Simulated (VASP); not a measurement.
YP:

```
Y P
1.0
     3.47606    0.00000    0.00000
     0.00000    3.47606    0.00000
     0.00000    0.00000    3.47606
Y P
1 1
Direct
  0.00000 0.00000 0.00000
  0.50000 0.50000 0.50000
```

The cell was built by a generator and needn't be a form met in nature.

Program: VASP 6.6.1. Alike in all runs: task single point; potentials or basis VASP PAW PBE potentials, release 64 (Y_sv, P); cell as given; cutoff (eV) 520; smearing fermi-dirac 0.02 eV. Hardware: 1 thread of Intel(R) Xeon(R) Platinum 8488C (Sapphire Rapids), on a shared host.

**Question.** Order these runs on this cell by their wall time, lowest first.
A. level r2SCAN; spin collinear, zero start; k mesh 6 × 6 × 6; mesh quality not flagged
B. level r2SCAN; spin off; k mesh 6 × 6 × 6; mesh quality not flagged
C. level HSE06; spin off; k mesh 4 × 4 × 4; exchange at q = 0 truncated; grid for exact exchange (PRECFOCK) Normal; screening parameter 0.2079 1/A; mesh quality coarse

**Answer.** B (42 s), A (95 s), C (340 s).

Caveats: some runs use coarse meshes.
